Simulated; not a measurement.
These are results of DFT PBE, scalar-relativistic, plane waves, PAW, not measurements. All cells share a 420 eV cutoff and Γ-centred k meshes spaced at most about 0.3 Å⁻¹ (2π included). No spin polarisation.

These are static total energies at zero pressure.

Compare these two cells of Rb₂PbS₂, each relaxed at this level.

A.

```yaml
crystal:
  lattice:
    - [-2.11687, 4.06268, 5.08062]
    - [2.11687, -4.06268, 5.08062]
    - [2.11687, 4.06268, -5.08062]
  atoms:
    - { symbol: Rb, position: [0.32725, 0.82725, 0.50000] }
    - { symbol: Rb, position: [0.67275, 0.17275, 0.50000] }
    - { symbol: Pb, position: [0.00000, 0.00000, 0.00000] }
    - { symbol: S, position: [0.75528, 0.50000, 0.25527] }
    - { symbol: S, position: [0.24472, 0.50000, 0.74472] }
```

B.

```yaml
crystal:
  lattice:
    - [4.85500, 0.00000, 0.00000]
    - [-2.42750, 4.20455, 0.00000]
    - [0.00000, 0.00000, 8.26488]
  atoms:
    - { symbol: Rb, position: [0.66667, 0.33333, 0.65435] }
    - { symbol: Rb, position: [0.33333, 0.66667, 0.34565] }
    - { symbol: Pb, position: [0.00000, 0.00000, 0.00000] }
    - { symbol: S, position: [0.33333, 0.66667, 0.81739] }
    - { symbol: S, position: [0.66667, 0.33333, 0.18261] }
```

**Question.** Which form is favoured at zero pressure, and by what margin per atom?

**Answer.** A is lower, by 6 meV/atom. A has space group Immm (No. 71), 35.0 Å³/atom and a gap of 0.14 eV on its mesh; B has space group P-3m1 (No. 164), 33.7 Å³/atom and a gap of 1.21 eV. Counting S atoms around Pb and Rb (those within 1.25 times the shortest such distance or 1.15 times the sum of covalent radii; a plus sign parts nearer from farther groups; the shortest distance is added where it is long for a bond), A has Rb 4+2, Pb 4 and B has Rb 3, Pb 6 from 3.2 Å. The lower one is the more open, so pressure narrows the difference. Both come from invented guesses. The lowest form computed isn't among them: it has space group P1 (No. 1), 37.6 Å³/atom and lies 141 meV/atom below the best shown.

These runs have no spin–orbit coupling, which can matter for Pb. Kohn–Sham gaps at this level usually fall short of measured ones. The missing spin–orbit coupling can work the other way here. Cells relaxed within their symmetry can be saddle points. Some types were kept out of the candidates beforehand, so the set may lack a known form.
